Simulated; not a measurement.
CsO, rock salt type; equations of state without spin from built-in PAW hard set, 700 eV.

PBE (k-mesh 16³, smearing 0.061 eV) gives V₀ = 26.638 Å³/atom and B₀ = 19.0 GPa.

(1) What does r²SCAN give (700 eV, k-mesh 10³, smearing 0.1 eV)?

Answers

(1) V₀ = 25.735 Å³/atom (-3.4 %) and B₀ = 22.7 GPa (+20 %).

This cubic structure is a model: it isn't the usual form of the substance at ambient conditions, and such phases are metastable or hypothetical. Spin polarisation is left out, and a magnetic state may lie lower. Potentials made with PBE were used with another functional (at least in: built-in PAW hard set, 700 eV (r²SCAN)).
